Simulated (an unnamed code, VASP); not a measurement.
# Cross-check of SnTe2 between VASP and the unnamed code

One calculation is typed for both programs; each brings its own data sets. How far apart do they land? The cell is generated by rule, not measured, and may not be a known phase. The cell is taken from a series of runs on this material, whose earlier steps may have relaxed, scaled, displaced or heated it; both programs get it as it stands.

Main program and level: unnamed code; plane waves, with VASP 6.6.1 beside it; PBE.

The structure was built from a prototype and need not be the compound's stable phase.

## 1. Set-up

The structure is monoclinic, space group C2/m (No. 12). Conventional cell: a = 17.461 Å, b = 5.265 Å, c = 9.119 Å, α = 90.00°, β = 100.02°, γ = 90.00°. Nearest to Sn lie 8 Te at 3.13 to 3.31 Å. Nearest to Sn lie 8 Te at 3.14 to 3.33 Å. Te has 4 Sn at 3.17 to 3.29 Å nearest. Nearest to Te lie 4 Sn at 3.14 to 3.33 Å. Te has 4 Sn at 3.15 to 3.29 Å nearest. Nearest to Te lie 4 Sn at 3.13 to 3.31 Å. Farther neighbours and most contacts between anions are not listed.

## 2. The unnamed code: single point, PBE

The unnamed code runs on its default PAW (the set named soft_2) files.

A single point takes one fixed geometry, so differences don't come from the geometry; what else differs is listed under the comparison.

input.yaml reads:

```yaml
crystal:
  lattice:
    - [0.0, -3.7227547923, -3.7227547923]
    - [7.4455095846, 3.7227547923, -3.7227547923]
    - [3.7227547923, -7.4455095846, 3.7227547923]
  atoms:
    - { symbol: Sn, position: [0.0009202481, 0.0050325137, -0.0018404963] }
    - { symbol: Sn, position: [0.7509202481, 0.7550325137, 0.4981595037] }
    - { symbol: Sn, position: [0.4990797519, 0.4949674863, 0.0018404963] }
    - { symbol: Sn, position: [0.2490797519, 0.2449674863, 0.5018404963] }
    - { symbol: Te, position: [0.1856780297, 0.9253028073, 0.6286439405] }
    - { symbol: Te, position: [0.9334257979, 0.7021505383, 0.1331484042] }
    - { symbol: Te, position: [0.6893219703, 0.4496971927, 0.6213560595] }
    - { symbol: Te, position: [0.4415742021, 0.1728494617, 0.1168515958] }
    - { symbol: Te, position: [0.0643219703, 0.3246971927, 0.8713560595] }
    - { symbol: Te, position: [0.8084257979, 0.0771505383, 0.3831484042] }
    - { symbol: Te, position: [0.5606780297, 0.8003028073, 0.8786439405] }
    - { symbol: Te, position: [0.3165742021, 0.5478494617, 0.3668515958] }
kpoints:
  mp_grid: { grid: [8, 4, 8] }
hamiltonian:
  xc: pbe
scf:
  occupations: { method: methfessel_paxton, width: 0.2 }
output:
  forces: true
  stress: true
  eigenvalues: true
```

Launch:

```console
> dft run input.yaml --threads 4 --pin off --max-ram 7168MiB --backend cpu --events-out ev --progress --plain --runs-dir out
```

Numbers of over 12 decimals in the logs are rounded to 6 here.

Log:

```text
Engine: dft, aarch64-unknown-linux-gnu
Pseudopotentials: kind: paw
Pseudopotential: Sn, paw, valence charge 14, recommended cutoff 420 eV (normal), Sn.paw
Pseudopotential: Te, paw, valence charge 16, recommended cutoff 420 eV (normal), Te.paw
Functional definition: PBE
  parameter kappa = 0.804
  parameter beta = 0.066725
  exchange = pbe_x(kappa = kappa, mu = beta*pi^2/3)
  correlation = pbe_c(beta = beta)
Crystal: 12 atoms, lattice volume = 412.746 Å³
Basis set: ecut = 420 eV, 8065 PW (Γ), exchange–correlation on 72×128×128 points (8 copies of the dense FFT grid, shifted against one another)
Bands: 111, of which v1, the nominal top of the filled ones, is band 92 counted from 1 (91 counted from 0)
Symmetry: 4 space group operations
Space group: C2/m (ITA 12), of the structure as read, at distance tolerance 7.4e-5 Å
k-points: 78 of 256
Non-local potential: Sn, projectors of the file, l = 0: 2, l = 1: 2, l = 2: 2, l = 3: 2
Non-local potential: Te, projectors of the file, l = 0: 2, l = 1: 2, l = 2: 2, l = 3: 2
PAW form: soft (Blöchl's): semilocal exchange-correlation on the pseudo side does not see the compensation charge
PAW one-centre angular grid: Sn, 590 points (default); XC on 64 Gauss nodes
PAW one-centre angular grid: Te, 590 points (default); XC on 64 Gauss nodes
Initial density: superposition of atomic densities (neutral atoms: chi_scale 0, normalization atom), corrected by the library's trained network
Initial wavefunctions: pseudopotential atomic-orbital guess
Functional: x = pbe(κ = 0.804, μ = 0.219515), c = pbe(β = 0.066725)
SCF iter   1: F=—  HF=-79935.097511 eV  |F-HF|=—  |Δ(HF+E_count)|=         —  Δρ=1.54e-3  dr2=2.21e-2  ethr=1.77e-3  ⟨swp⟩=8.9  Hψ=35820  notcnv=0
preconditioner: auto → LDOS  [metal: Δε(μ)=0.004 eV  Ē_g=7.769 eV  σ=0.200 eV  W_gap=0.01  n_scr=84 (ndim 8)  ℏωp=14.6 eV  f_vac=0.075  D(μ)=11.06/eV (n_scr^D=76)  β→1.0]
SCF iter   2: F=—  HF=-79935.092527 eV  |F-HF|=—  |Δ(HF+E_count)|=   4.98e-3  S|Δr|=    0.00e0  Δρ=6.99e-4  dr2=1.92e-3  ethr=1.20e-5  ⟨swp⟩=2.0  Hψ=17201  notcnv=0  defer=1
SCF iter   3: F=—  HF=-79935.092001 eV  |F-HF|=—  |Δ(HF+E_count)|=   5.26e-4  S|Δr|=    0.00e0  Δρ=3.47e-4  dr2=5.43e-4  ethr=1.04e-6  ⟨swp⟩=2.0  Hψ=15223  notcnv=0  defer=1
SCF iter   4: F=—  HF=-79935.091813 eV  |F-HF|=—  |Δ(HF+E_count)|=   1.88e-4  S|Δr|=    0.00e0  Δρ=1.15e-4  dr2=7.06e-5  ethr=2.95e-7  ⟨swp⟩=2.0  Hψ=12027  notcnv=0  defer=1
SCF iter   5: F=—  HF=-79935.091863 eV  |F-HF|=—  |Δ(HF+E_count)|=   4.98e-5  S|Δr|=    0.00e0  Δρ=4.34e-5  dr2=1.25e-5  ethr=3.84e-8  ⟨swp⟩=2.0  Hψ=15217  notcnv=0  defer=1
SCF iter   6: F=—  HF=-79935.091859 eV  |F-HF|=—  |Δ(HF+E_count)|=   3.46e-6  S|Δr|=    0.00e0  Δρ=9.78e-6  dr2=4.22e-7  ethr=6.79e-9  ⟨swp⟩=2.0  Hψ=14095  notcnv=0  defer=1
SCF iter   7: F=-79935.091859 eV  HF=-79935.091859 eV  |F-HF|=0.00e0  |Δ(HF+E_count)|=   9.71e-8  S|Δr|=    0.00e0  Δρ=2.32e-6  dr2=2.86e-8  ethr=5.43e-11  ⟨swp⟩=11.7  Hψ=42946  notcnv=0
SCF 1 converged in 7 iterations: F = -79935.091859 eV  dr2 = 2.86e-8
  greatest PAW one-centre occupation: 0.998 electrons in one spin orbital (limit 2), on the Te atom at site 10 (counted from 0), in its partial waves of l = 2
SCF converged after 7 iterations
Stability not checked: this state was not tested for a lower state beside it, because cold or Methfessel-Paxton smearing, or corrected tetrahedra, fill the levels in a way that the test cannot read (fill_not_monotonic; see scf.lower_state_search)
Free energy (F): -79935.091859 eV
Harris-Foulkes:  -79935.091859 eV  (|F-HF|=0.00e0)
Internal energy: -79935.096889 eV  (E = F + TS)
E sigma→0 (E₀):  -79935.093117 eV
Entropy (-TS):   0.005030 eV (0.419 meV/atom)
Fermi energy:    7.922589 eV
Step filling:    the computed levels leave a gap of 0.0014 eV = 0.0 smearing widths at the electron count; against every level under it full and every level over it empty, smearing changes F+E_penalty+E_count by +1.834 meV and its σ→0 estimate by +0.576 meV
--- Per-component energies (eV) ---
  E_band       = -2639.023662
  E_kinetic    = 2178.324167
  E_local      = -14769.775506  (includes V_loc(G=0)·N_el)
  E_nonlocal   = -2614.523775
  E_hartree    = 9109.776102
  E_xc         = -2521.956616
  E_vxc        = -1212.051504  (∫ρ·V_xc dr)
  E_paw        = -53831.340970  (= ΣΔE_a)
  E_vpaw       = -4440.538175  (= ΣTr[D̂ρ^β])
  E_aug_tail   = -0.001449  (compensation charges beyond the density's cutoff)
  E_ewald      = -17485.598842
  E_smearing   = 0.005030  (= −TS)
  E_closure    = 0.000000  (closes the sum)
  Σ components = -79935.091859   (vs F -79935.091859, Δ=0.00e0)
--- Forces (eV/Å), atoms counted from 1 ---
  atom   1  Sn     0.02410744     0.03217195    -0.03217195
  atom   2  Sn     0.03426526     0.04286137    -0.04286137
  atom   3  Sn    -0.03426526    -0.04286137     0.04286137
  atom   4  Sn    -0.02410744    -0.03217195     0.03217195
  atom   5  Te    -0.05325544    -0.04860219     0.04860219
  atom   6  Te     0.18139078     0.01825177    -0.01825177
  atom   7  Te     0.18034928     0.14347593    -0.14347593
  atom   8  Te    -0.15288751    -0.01242575     0.01242575
  atom   9  Te     0.05325544     0.04860219    -0.04860219
  atom  10  Te     0.15288751     0.01242575    -0.01242575
  atom  11  Te    -0.18034928    -0.14347593     0.14347593
  atom  12  Te    -0.18139078    -0.01825177     0.01825177
  max |Σ_I F_I| component: 2.78e-17 eV/Å
--- Stress (GPa, compression-positive) ---
       -0.068316      -0.084701       0.084701
       -0.084701       0.040097       0.108842
        0.084701       0.108842       0.040097
  P = ⅓ Tr σ = 0.0040 GPa (0.040 kbar)
--- Band table (eV; the first three rows and the last of 78) ---
  k-point 0: bands = [... 88 lower, 6.6463, 7.4510, 7.5275, 7.5566, 7.5798, 7.9131, 7.9361, 8.6091, ... 15 higher]
  k-point 1: bands = [... 88 lower, 6.8394, 7.1032, 7.4338, 7.4717, 7.8478, 7.8923, 8.3363, 8.5900, ... 15 higher]
  k-point 2: bands = [... 88 lower, 6.7560, 6.8790, 7.3471, 7.7784, 8.1331, 8.1932, 8.4509, 8.7245, ... 15 higher]
  k-point 77: bands = [... 88 lower, 7.6198, 7.9205, 8.0745, 8.1679, 8.1860, 8.3215, 8.7590, 8.7768, ... 15 higher]
```

The job ended after 46 s (4 threads of Arm Neoverse V2, shared host; peak memory 2.7 GiB).

The column dr2 measures how far the density is from self-consistency, as an energy; F and HF (Harris–Foulkes) agree once it is small.

The run ends at a pressure of 0.00 GPa, with forces up to 0.27 eV/Å.

## 3. VASP: single point, PBE

The same cell, functional, mesh and smearing now go to VASP, with its own data sets.

Lines of VASP's logs that name or quote its potential files are left out.

INCAR reads:

```
SYSTEM = SnTe2
PREC = Accurate
ENCUT = 500
EDIFF = 1E-06
NELM = 120
ISMEAR = 1
SIGMA = 0.2
LREAL = .FALSE.
ALGO = Normal
GGA = PE
NBANDS = 64
LORBIT = 11
LWAVE = .FALSE.
LCHARG = .FALSE.
ISIF = 2
LASPH = .TRUE.
GGA_COMPAT = .FALSE.
KPAR = 2
```

POSCAR reads:

```
SnTe2
1.0
    0.0000000000     -3.7227547923     -3.7227547923
    7.4455095846      3.7227547923     -3.7227547923
    3.7227547923     -7.4455095846      3.7227547923
Sn Te
4 8
Direct
    0.0009202481      0.0050325137      0.9981595036
    0.7509202481      0.7550325137      0.4981595036
    0.4990797518      0.4949674863      0.0018404962
    0.2490797518      0.2449674863      0.5018404962
    0.1856780297      0.9253028073      0.6286439404
    0.9334257979      0.7021505383      0.1331484041
    0.6893219702      0.4496971927      0.6213560594
    0.4415742021      0.1728494617      0.1168515957
    0.0643219702      0.3246971927      0.8713560594
    0.8084257979      0.0771505383      0.3831484041
    0.5606780297      0.8003028073      0.8786439404
    0.3165742021      0.5478494617      0.3668515957
```

KPOINTS reads:

```
Automatic mesh
0
Gamma
8 4 8
0 0 0
```

The projector-augmented-wave data sets are Sn_d and Te (PBE family, release 64).

Launch:

```console
> mpirun -np 2 vasp_std
```

Log:

```text
[banner, memory and clock lines left out]
running    2 mpi-ranks, on    1 nodes
 distrk:  each k-point on    1 cores,    2 groups
 distr:  one band on    1 cores,    1 groups

 POSCAR found type information on POSCAR SnTe
 POSCAR found :  2 types and      12 ions
 LDA part: xc-table for (Slater+PW92), standard interpolation
 POSCAR, INCAR and KPOINTS ok, starting setup
 FFT: planning ... GRIDC
 FFT: planning ... GRID_SOFT
 FFT: planning ... GRID
 WAVECAR not read
 entering main loop
       N       E                     dE             d eps       ncg     rms          rms(c)
DAV:   1     0.966901036764E+03    0.96690E+03   -0.42311E+04  9992   0.164E+03
DAV:   2     0.123512161048E+03   -0.84339E+03   -0.82051E+03 10272   0.420E+02
DAV:   3    -0.269470976699E+02   -0.15046E+03   -0.14510E+03 11528   0.173E+02
DAV:   4    -0.386381204737E+02   -0.11691E+02   -0.11317E+02 11832   0.463E+01
DAV:   5    -0.391836343413E+02   -0.54551E+00   -0.54227E+00 14112   0.101E+01    0.120E+01
DAV:   6    -0.391119183763E+02    0.71716E-01   -0.35216E-01 12720   0.286E+00    0.792E+00
DAV:   7    -0.391301558006E+02   -0.18237E-01   -0.27055E-01 11904   0.191E+00    0.902E-01
DAV:   8    -0.391144224309E+02    0.15733E-01   -0.90704E-02 11304   0.101E+00    0.372E-01
DAV:   9    -0.391137629158E+02    0.65952E-03   -0.12660E-02 12192   0.515E-01    0.280E-01
DAV:  10    -0.391140608615E+02   -0.29795E-03   -0.16509E-03 12984   0.139E-01    0.214E-01
DAV:  11    -0.391143751258E+02   -0.31426E-03   -0.34352E-04 11320   0.547E-02    0.615E-02
DAV:  12    -0.391144555465E+02   -0.80421E-04   -0.70256E-05 10024   0.244E-02    0.221E-02
DAV:  13    -0.391144860224E+02   -0.30476E-04   -0.28081E-05  9920   0.152E-02    0.897E-03
DAV:  14    -0.391144962745E+02   -0.10252E-04   -0.12540E-05  9720   0.113E-02    0.455E-03
DAV:  15    -0.391144992285E+02   -0.29540E-05   -0.43490E-06  9272   0.558E-03    0.432E-03
DAV:  16    -0.391144996158E+02   -0.38730E-06   -0.24385E-07  6632   0.222E-03
   1 F= -.39114500E+02 E0= -.39116157E+02  d E =0.497154E-02
```

Parts of OUTCAR (step 3):

```text
ion  position               nearest neighbor table
   1  0.001  0.005  0.998-   8 3.13   8 3.13   5 3.18   6 3.19  11 3.29  11 3.29   9 3.29  10 3.31

  LATTYP: Found a base centered monoclinic cell.
 ALAT       =    17.4612677478
 B/A-ratio  =     0.3015113446
 C/A-ratio  =     0.5222329679
 COS(beta)  =    -0.1740776560

 Subroutine GETGRP returns: Found  4 space group operations
 (whereof  2 operations were pure point group operations)

The static configuration has the point symmetry C_1h.
 The point group associated with its full space group is C_2h.

 Found     78 irreducible k-points:

   k-points           NKPTS =     78   k-points in BZ     NKDIM =     78   number of bands    NBANDS=     64

   dimension x,y,z NGX =    40 NGY =   70 NGZ =   70
   dimension x,y,z NGXF=    80 NGYF=  140 NGZF=  140

   ENCUT  =  500.0 eV  36.75 Ry    6.06 a.u.   9.60 16.63 16.63*2*pi/ulx,y,z

   NELECT =     104.0000    total number of electrons

 k-points in reciprocal lattice and weights: Automatic mesh
   0.00000000  0.00000000  0.00000000       0.004
   0.12500000  0.00000000 -0.00000000       0.016
   0.25000000  0.00000000 -0.00000000       0.016
   0.37500000  0.00000000  0.00000000       0.016
   0.50000000  0.00000000 -0.00000000       0.008
   0.00000000  0.25000000  0.00000000       0.008
   0.12500000  0.25000000  0.00000000       0.016
   0.25000000  0.25000000  0.00000000       0.016
   0.37500000  0.25000000  0.00000000       0.016
[...]
0.00000000  0.25000000  0.50000000       0.008
   0.00000000  0.50000000  0.50000000       0.004

 average (electrostatic) potential at core
       1-101.6230       2-101.6244       3-101.6244       4-101.6230       5 -89.0131
       6 -89.0984       7 -89.1614       8 -89.0532       9 -89.0131      10 -89.0532
      11 -89.1614      12 -89.0984

 E-fermi :   5.3379

 k-point     1 :       0.0000    0.0000    0.0000
  band No.  band energies     occupation
    ...
     51       4.9429      2.01732
     52       4.9715      2.02643
     53       4.9945      2.03562
     54       5.3287      1.07821
     55       5.3518      0.88316
     56       6.0246     -0.00001
     57       6.9594     -0.00000
     58       6.9842     -0.00000
     59       6.9953     -0.00000
     60       8.2800     -0.00000
    ...

 k-point     2 :       0.1250    0.0000   -0.0000
  band No.  band energies     occupation
    ...
     48       4.2144      2.00000
     49       4.3712      2.00000
     50       4.7226      2.00012
     51       4.8925      2.00717
     52       5.0829      2.07018
     53       5.4066      0.45498
     54       5.4451      0.22175
     55       5.6296     -0.05893
     56       5.8477     -0.00186
     57       6.8719     -0.00000
    ...

 k-point     3 :       0.2500    0.0000   -0.0000
  band No.  band energies     occupation
    ...
     49       4.7247      2.00013
     50       4.9358      2.01544
     51       5.0934      2.07091
     52       5.1128      2.06747
     53       5.3833      0.62705
     54       5.5695     -0.06941
     55       5.8172     -0.00364
     56       5.9290     -0.00024
     57       6.9248     -0.00000
     58       7.4197     -0.00000
    ...

  Total       -0.2518278      0.0291899      0.0291899     -0.2174469      0.2804746      0.2174468
  in kB       -0.9775319      0.1133077      0.1133077     -0.8440739      1.0887318      0.8440735
  external PRESSURE =      -0.2503055 kB  Pullay stress =       0.0000000 kB

  energy-cutoff  :      500.00
  volume of cell :      412.75
      direct lattice vectors                 reciprocal lattice vectors
     0.000000000 -3.722754792 -3.722754792    -0.033577285 -0.100731856 -0.167886427
     7.445509585  3.722754792 -3.722754792     0.100731856  0.033577285 -0.033577285
     3.722754792 -7.445509585  3.722754792     0.067154571 -0.067154571  0.067154571

 POSITION                                       TOTAL-FORCE (eV/Angst)
 -----------------------------------------------------------------------------------
      3.75337     -7.41650      3.69374         0.023189      0.032109     -0.032109
      7.47613     -3.69374     -3.75177         0.033394      0.042814     -0.042814
      3.69214     -0.02901     -3.69374        -0.033394     -0.042814      0.042814
      3.69214     -3.75177      0.02901        -0.023189     -0.032109      0.032109
      9.22964     -1.92713     -1.79562        -0.053303     -0.048694      0.048694
      5.72355     -1.85234     -5.59317         0.181325      0.018438     -0.018438
      5.66138     -5.51838     -1.92713         0.180355      0.143316     -0.143316
      1.72196     -1.87042     -1.85234        -0.152845     -0.012782      0.012782
      5.66138     -5.51838      1.79562         0.053303      0.048694     -0.048694
      2.00079     -5.57509     -1.87042         0.152845      0.012782     -0.012782
      9.22964     -5.64989     -1.79562        -0.180355     -0.143316      0.143316
      5.44472     -1.87042     -1.85234        -0.181325     -0.018438      0.018438
 -----------------------------------------------------------------------------------
    total drift:                                0.000000     -0.000001     -0.000001

  FREE ENERGIE OF THE ION-ELECTRON SYSTEM (eV)
  ---------------------------------------------------
  free  energy   TOTEN  =       -39.1144996158 eV

  energy  without entropy=      -39.1194711524  energy(sigma->0) =      -39.11615679

 total charge
# of ion       s       p       d       tot
------------------------------------------
    1        1.349   0.732   9.993  12.074
    2        1.349   0.731   9.993  12.073
    3        1.349   0.731   9.993  12.073
    4        1.349   0.732   9.993  12.074
    5        1.411   1.861   0.025   3.297
    6        1.417   1.839   0.026   3.281
    7        1.420   1.829   0.027   3.276
    8        1.414   1.854   0.026   3.294
    9        1.411   1.861   0.025   3.297
   10        1.414   1.854   0.026   3.294
   11        1.420   1.829   0.027   3.276
   12        1.417   1.839   0.026   3.281
--------------------------------------------------
tot         16.721  17.689  40.179  74.590

[... 3 further parts left out ...]
```

The run ends at a pressure of -0.03 GPa, with forces up to 0.27 eV/Å.

## 4. Side by side

Known differences besides the potentials themselves: the data sets hold 184 valence electrons in the unnamed code (on its default PAW (the set named soft_2) files) and 104 in VASP; the cutoff is 420 eV in the unnamed code and 500 eV in VASP. Total energies have different zeros and are not compared.

Compared:

```
      quantity  unnamed  VASP  difference
pressure (GPa)    0.00  -0.03       +0.03
```

Forces on 10 of the 12 atoms, those with the largest forces and the largest differences (eV/Å; atoms numbered as in POSCAR):

```csv
atom,"unnamed code x, y, z","VASP x, y, z"
Sn1,"0.024, 0.032, -0.032","0.023, 0.032, -0.032"
Sn2,"0.034, 0.043, -0.043","0.033, 0.043, -0.043"
Sn4,"-0.024, -0.032, 0.032","-0.023, -0.032, 0.032"
Te6,"0.181, 0.018, -0.018","0.181, 0.018, -0.018"
Te7,"0.180, 0.143, -0.143","0.180, 0.143, -0.143"
Te8,"-0.153, -0.012, 0.012","-0.153, -0.013, 0.013"
Te9,"0.053, 0.049, -0.049","0.053, 0.049, -0.049"
Te10,"0.153, 0.012, -0.012","0.153, 0.013, -0.013"
Te11,"-0.180, -0.143, 0.143","-0.180, -0.143, 0.143"
Te12,"-0.181, -0.018, 0.018","-0.181, -0.018, 0.018"
```

The forces differ by 0.3 meV/Å r.m.s., which is 0.4 % of the r.m.s. force of 0.090 eV/Å (both taken over all components).

## 5. What came out

```yaml
r_m_s_force_difference_single_point_pbe: 0.33 meV/Å
```

What this shows: The r.m.s. force difference is 0.33 meV/Å (single point, PBE), within the 12 meV/Å picked in this series as the mark of a large difference. The data sets hold unlike numbers of valence electrons (184 in the unnamed code and 104 in VASP), so part of the differences may come from the potentials. How closely two codes agree says nothing of how well the functional describes the real material.

[Lines on the potential files, build, host, timing and source positions are cut from VASP's logs without a mark.]

[Logs are printed without paths, hosts, clocks, repeated set-up lines and the standing remarks that a program may print on its own settings, such as how far it seeks lower states.]

[Hosts, paths, dates, database ids (printed as entryN), source tags and the programs' standing remarks are cut or masked in the printed files.]

[VASP runs that did not converge can be left out without a line of their own.]
